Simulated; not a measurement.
Method: DFT PBE, scalar-relativistic, plane waves, PAW. Settings: cutoff 420 eV, Γ-centred meshes spaced at most about 0.3 Å⁻¹, and about 0.25 Å⁻¹ or finer for metals (2π included), Gaussian smearing. No spin polarisation.

Each guess is relaxed in cell and atoms at zero pressure, on a coarse mesh first where it starts far from rest and then on a converged one. The steps can't lower the symmetry of the start, but it can rise. Energies are static (0 K, no zero-point motion).

Two unrelaxed guesses for Al₃B₂P:

Guess 1.

```
CELL_PARAMETERS angstrom
4.27584 0.00000 0.00000
-2.13792 3.70299 0.00000
0.00000 0.00000 6.19780
ATOMIC_POSITIONS crystal
Al 0.50000 0.00000 0.00000
Al 0.00000 0.50000 0.00000
Al 0.50000 0.50000 0.00000
B 0.00000 0.00000 0.35115
B 0.00000 0.00000 0.64885
P 0.00000 0.00000 0.00000
```

Guess 2.

```
CELL_PARAMETERS angstrom
5.51106 0.00000 0.00000
-2.75553 4.77272 0.00000
0.00000 0.00000 3.04519
ATOMIC_POSITIONS crystal
Al 0.50000 0.00000 0.50000
Al 0.50000 0.50000 0.50000
Al 0.00000 0.50000 0.50000
B 0.33333 0.66667 0.00000
B 0.66667 0.33333 0.00000
P 0.00000 0.00000 0.00000
```

Problem. Do they relax into the same structure? If not, which is lower?

Solution. No. Guess 2 ends lower, by 0.45 eV/atom. Guess 1: P6/mmm at 16.4 Å³/atom → P6/mmm at 21.3 Å³/atom; Guess 2: P6/mmm at 13.3 Å³/atom → P6/mmm at 14.0 Å³/atom. Counting B or P atoms around Al (for each partner element, those within 1.25 times its shortest distance or 1.15 times the sum of covalent radii, where it is the nearest in units of that sum or under 1.3; the shortest distance is added where it exceeds 1.18 times the sum of covalent radii), the end of guess 1 has Al 2 from 2.7 Å and the end of guess 2 has Al 4. The end of guess 1 holds B–B pairs (shortest 1.54 Å); in the end of guess 2 the shortest B–B distance is 2.60 Å. End of guess 1. Conventional cell: a = 5.403 Å, c = 5.063 Å. Al has 2 P at 2.70 Å, 4 Al at 2.70 Å and 4 B at 3.23 Å; around B lie 1 B at 1.54 Å, 1 P at 1.76 Å and 6 Al at 3.23 Å; P is surrounded by 2 B at 1.76 Å and 6 Al at 2.70 Å. End of guess 2. Conventional cell: a = 6.106 Å, c = 2.598 Å. Around Al lie 4 B at 2.19 Å; around B lie 6 Al at 2.19 Å and 2 B at 2.60 Å; around P lie 2 P at 2.60 Å.

Ends held by symmetry can be saddle points. Neither end is the lowest form computed: that has space group P-3m1 (No. 164) and lies 188 meV/atom below the better end. Even the lowest of the cells shown lies +0.48 eV/atom against the elements. Some structure types and database cells were kept out of the candidates from the start, so a known form may be missing.
